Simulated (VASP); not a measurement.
# LaSb in VASP: one cell, several levels of theory, part 2 of 2

The system is LaSb, a lower-symmetry cell derived from the zincblende prototype, a generated structure that needn't be the ground state.

VASP 6.6.1, plane waves, PAW.

## Step 3: Single point with r2SCAN

INCAR reads:

```
ENCUT = 520.000000
SIGMA = 0.010000
EDIFF = 1.00e-07
ALGO = Normal
METAGGA = R2SCAN
PREC = Accurate
IBRION = -1
ISIF = 2
ISMEAR = 0
NBANDS = 15
NELM = 120
NSW = 0
LASPH = .TRUE.
LCHARG = .FALSE.
LWAVE = .FALSE.
LREAL = .FALSE.
```

KPOINTS reads:

```
KPOINTS created by Atomic Simulation Environment
0
Gamma
6 6 6
0 0 0
```

KPOINTS_OPT reads:

```
special points
6
Reciprocal
0.0000000000 0.0000000000 0.0000000000 1
-0.5000000000 -0.5000000000 0.0000000000 1
-0.3750000000 -0.3750000000 0.2500000000 1
-0.3750000000 0.0000000000 0.3750000000 1
0.0000000000 0.0000000000 0.5000000000 1
-0.5000000000 -0.2500000000 0.2500000000 1
```

POSCAR reads:

```
La Sb
 1.0000000000000000
     0.0000000000000000    3.6369724309000002    3.6369724309000002
     3.7508096679000000    0.0000000000000000    3.6369724309000002
     3.7508096679000000    3.6369724309000002    0.0000000000000000
 La  Sb
   1   1
Cartesian
  0.0000000000000000  0.0000000000000000  0.0000000000000000
  1.8754048339500000  1.8184862154500001  1.8184862154500001
```

The run is started by

```sh
> mpirun -np 1 vasp_std
```

Printed to the terminal (iteration lines stand in OSZICAR):

```text
POSCAR found type information on POSCAR LaSb
 POSCAR found :  2 types and       2 ions
 -----------------------------------------------------------------------------
|                                                                             |
|                                                                             |
|     You enforced a specific xc type in the INCAR file but a different       |
|     I HOPE YOU KNOW WHAT YOU ARE DOING!                                     |
|                                                                             |
 -----------------------------------------------------------------------------

 LDA part: xc-table for (None), standard interpolation
 POSCAR, INCAR and KPOINTS ok, starting setup
 FFT: planning ... GRIDC
 FFT: planning ... GRID_SOFT
 FFT: planning ... GRID
 WAVECAR not read
 entering main loop
 Start KPOINTS_OPT (optional k-point list driver)
k-point batch [1-6\6]
```

OSZICAR, cut to the lines that bear on the results:

```text
N       E                     dE             d eps       ncg     rms          rms(c)
DAV:   1     0.941551806460E+02    0.94155E+02   -0.54006E+03   900   0.113E+03
DAV:   2    -0.437156525795E+02   -0.13787E+03   -0.12848E+03  1201   0.179E+02
DAV:   3    -0.605229682889E+02   -0.16807E+02   -0.16579E+02  1324   0.107E+02
DAV:   4    -0.614169803380E+02   -0.89401E+00   -0.89143E+00  1708   0.193E+01
DAV:   5    -0.614402128864E+02   -0.23233E-01   -0.23210E-01  1146   0.325E+00    0.357E+00
DAV:   6    -0.573486947147E+02    0.40915E+01   -0.13220E+00  1286   0.668E+00    0.262E+00
DAV:   7    -0.573914103101E+02   -0.42716E-01   -0.17016E+00  1592   0.675E+00    0.133E+00
DAV:   8    -0.573600813760E+02    0.31329E-01   -0.17725E-01  1571   0.267E+00    0.846E-01
DAV:   9    -0.573710098829E+02   -0.10929E-01   -0.76817E-02  1800   0.197E+00    0.272E-01
DAV:  10    -0.573695176275E+02    0.14923E-02   -0.60610E-03  1662   0.725E-01    0.164E-01
[... 7 lines left out ...]
   1 F= -.57369674E+02 E0= -.57369674E+02  d E =-.296874E-21
[... 1 lines left out ...]
DAV:   1     0.775400193809E+03   -0.21999E+04      180
DAV:   2    -0.902879798832E+02   -0.86569E+03      273
DAV:   3    -0.174735250990E+03   -0.84447E+02      247
DAV:   4    -0.179964124672E+03   -0.52289E+01      353
DAV:   5    -0.180061664505E+03   -0.97540E-01      229
DAV:   6    -0.180074569844E+03   -0.12905E-01      360
DAV:   7    -0.180074981779E+03   -0.41194E-03      238
DAV:   8    -0.180075048153E+03   -0.66374E-04      360
DAV:   9    -0.180075049745E+03   -0.15920E-05      250
DAV:  10    -0.180075049950E+03   -0.20466E-06      328
DAV:  11    -0.180075049960E+03   -0.10337E-07      189
```

From OUTCAR:

```text
k-points           NKPTS =     30   k-points in BZ     NKDIM =     30   number of bands    NBANDS=     15

   NELECT =      16.0000    total number of electrons

   dimension x,y,z NGX =    40 NGY =   40 NGZ =   40
   dimension x,y,z NGXF=    80 NGYF=   80 NGZF=   80

  energy-cutoff  :      520.00
  volume of cell :       99.23
      direct lattice vectors                 reciprocal lattice vectors
     0.000000000  3.636972431  3.636972431    -0.133304551  0.137476984  0.137476984
     3.750809668  0.000000000  3.636972431     0.133304551 -0.137476984  0.137476984
     3.750809668  3.636972431  0.000000000     0.133304551  0.137476984 -0.137476984

 k-points in reciprocal lattice and weights: KPOINTS created by Atomic Simulation Env
   0.00000000  0.00000000  0.00000000       0.005
   0.16666667  0.00000000  0.00000000       0.037
   0.33333333  0.00000000  0.00000000       0.037
   0.50000000  0.00000000  0.00000000       0.019
   0.16666667  0.16666667  0.00000000       0.019
   0.33333333  0.16666667  0.00000000       0.074
   0.50000000  0.16666667  0.00000000       0.074
  -0.33333333  0.16666667 -0.00000000       0.074
[... 22 more k-points ...]

 E-fermi :   3.0347

 k-point     1 :       0.0000    0.0000    0.0000
  band No.  band energies     occupation
      1     -30.7456      2.00000
      2     -13.9560      2.00000
      3     -13.9560      2.00000
      4     -13.9489      2.00000
      5      -5.0174      2.00000
      6       2.0401      2.00000
      7       2.0801      2.00000
      8       2.0801      2.00000
      9       4.9635      0.00000
     10       5.5302      0.00000
     11       5.5398      0.00000
     12       5.5398      0.00000
     13       5.6220      0.00000
     14       5.6262      0.00000
     15       5.6262      0.00000

 k-point     2 :       0.1667    0.0000    0.0000
  band No.  band energies     occupation
      1     -30.7445      2.00000
      2     -13.9825      2.00000
      3     -13.9593      2.00000
      4     -13.9548      2.00000
      5      -4.9107      2.00000
      6       1.8797      2.00000
      7       2.1360      2.00000
      8       2.1721      2.00000
      9       5.2001      0.00000
     10       5.4387      0.00000
     11       5.4910      0.00000
     12       5.5266      0.00000
     13       5.5929      0.00000
     14       5.5993      0.00000
     15       5.6259      0.00000

 k-point     3 :       0.3333    0.0000    0.0000
  band No.  band energies     occupation
      1     -30.7424      2.00000
      2     -14.0379      2.00000
      3     -13.9658      2.00000
      4     -13.9630      2.00000
      5      -4.6996      2.00000
      6       1.7427      2.00000
      7       2.2783      2.00000
      8       2.3451      2.00000
      9       5.3433      0.00000
     10       5.4067      0.00000
     11       5.4365      0.00000
     12       5.5008      0.00000
     13       5.5958      0.00000
     14       5.5960      0.00000
     15       5.6279      0.00000

 k-point     4 :       0.5000    0.0000    0.0000
  band No.  band energies     occupation
      1     -30.7413      2.00000
      2     -14.0651      2.00000
      3     -13.9690      2.00000
      4     -13.9670      2.00000
      5      -4.5960      2.00000
      6       1.7805      2.00000
      7       2.3358      2.00000
      8       2.4221      2.00000
      9       5.3337      0.00000
     10       5.4374      0.00000
     11       5.4449      0.00000
     12       5.4533      0.00000
     13       5.6001      0.00000
     14       5.6003      0.00000
     15       5.6289      0.00000

 k-point     5 :       0.1667    0.1667    0.0000
  band No.  band energies     occupation
      1     -30.7441      2.00000
      2     -13.9860      2.00000
      3     -13.9659      2.00000
      4     -13.9570      2.00000
      5      -4.8747      2.00000
      6       1.7648      2.00000
      7       2.1852      2.00000
      8       2.2542      2.00000
      9       5.1820      0.00000
     10       5.3267      0.00000
     11       5.5394      0.00000
     12       5.5468      0.00000
     13       5.5563      0.00000
     14       5.6341      0.00000
     15       5.6418      0.00000

 k-point     6 :       0.3333    0.1667    0.0000
  band No.  band energies     occupation
      1     -30.7423      2.00000
      2     -14.0273      2.00000
      3     -13.9740      2.00000
      4     -13.9662      2.00000
      5      -4.6980      2.00000
      6       1.6400      2.00000
      7       2.3271      2.00000
      8       2.4182      2.00000
      9       5.0550      0.00000
     10       5.4115      0.00000
     11       5.4883      0.00000
     12       5.5424      0.00000
     13       5.5734      0.00000
     14       5.6156      0.00000
     15       5.6411      0.00000

 k-point     7 :       0.5000    0.1667    0.0000
  band No.  band energies     occupation
      1     -30.7409      2.00000
      2     -14.0591      2.00000
      3     -13.9825      2.00000
      4     -13.9718      2.00000
      5      -4.5591      2.00000
      6       1.8036      2.00000
      7       2.3156      2.00000
      8       2.4890      2.00000
      9       5.0990      0.00000
     10       5.4224      0.00000
     11       5.4562      0.00000
     12       5.5072      0.00000
     13       5.5851      0.00000
     14       5.6069      0.00000
     15       5.6447      0.00000

 k-point     8 :      -0.3333    0.1667   -0.0000
  band No.  band energies     occupation
      1     -30.7413      2.00000
      2     -14.0490      2.00000
      3     -13.9852      2.00000
      4     -13.9673      2.00000
      5      -4.5937      2.00000
      6       1.8530      2.00000
      7       2.2554      2.00000
      8       2.4201      2.00000
      9       5.2260      0.00000
     10       5.3396      0.00000
     11       5.4624      0.00000
     12       5.5081      0.00000
     13       5.5927      0.00000
     14       5.5972      0.00000
     15       5.6505      0.00000

[... the tables of k-points 9 to 30 left out ...]

  Total       -0.6910225     -0.5964023     -0.5964023      0.0000000      0.0000000      0.0000000
  in kB      -11.1575207     -9.6297471     -9.6297471      0.0000000      0.0000000      0.0000000
  external PRESSURE =     -10.1390050 kB  Pullay stress =       0.0000000 kB

 POSITION                                       TOTAL-FORCE (eV/Angst)
 -----------------------------------------------------------------------------------
      0.00000      0.00000      0.00000         0.000000      0.000000      0.000000
      1.87540      1.81849      1.81849         0.000000     -0.000000     -0.000000
 -----------------------------------------------------------------------------------
    total drift:                                0.000000     -0.000000     -0.000000

  FREE ENERGIE OF THE ION-ELECTRON SYSTEM (eV)
  ---------------------------------------------------
  free  energy   TOTEN  =       -57.3696736473 eV

  energy  without entropy=      -57.3696736473  energy(sigma->0) =      -57.36967365
```

Hardware: 1 MPI rank of Intel Xeon Platinum 8488C, shared host.

The levels at the points of KPOINTS_OPT are read from vasprun.xml.

Band energies at the special points (eV, zero at the top of v, the last band that the electrons fill by count):

```tsv
point	v−1	v	c	c+1
Γ	-0.89	-0.89	1.99	2.56
X	-0.09	-0.04	1.63	2.43
U	-0.45	-0.23	1.61	2.47
K	-0.45	-0.23	1.61	2.47
L	-0.64	-0.55	2.36	2.47
W	-0.92	-0.08	1.56	2.44
```

r2SCAN gives a direct gap of 1.52 eV at (-0.17, 0.50, 0.33). Pressure: -1.01 GPa; the forces vanish within 0.01 eV/Å.

## Step 4: What came out

What follows sums up all 2 parts.

```
 level  gap (eV)  pressure (GPa)  unnamed: gap (eV)  unnamed: pressure (GPa)
   PBE      1.29           -0.88              1.30                   -0.86
r2SCAN      1.52           -1.01              1.53                   -1.00
```

**Reading.** The gap spans 1.29 eV (PBE) to 1.52 eV (r2SCAN). Spin-orbit coupling is left out, though the cell holds La (Z = 57); in an element this heavy it can shift bands and gaps by tenths of an eV. The two programs agree on the gap within 0.02 eV, far less than the spread between functionals. Datasets and cutoffs are each program's own. VASP's cell holds 16 valence electrons and the unnamed code's 26.

Wall times with 2 atoms in the input: PBE single point, 99 s; r2SCAN single point, 3.9 min. They ran on one MPI rank of Intel Xeon Platinum 8488C. This isn't a like-for-like benchmark. The machines were shared, so the times are rough.
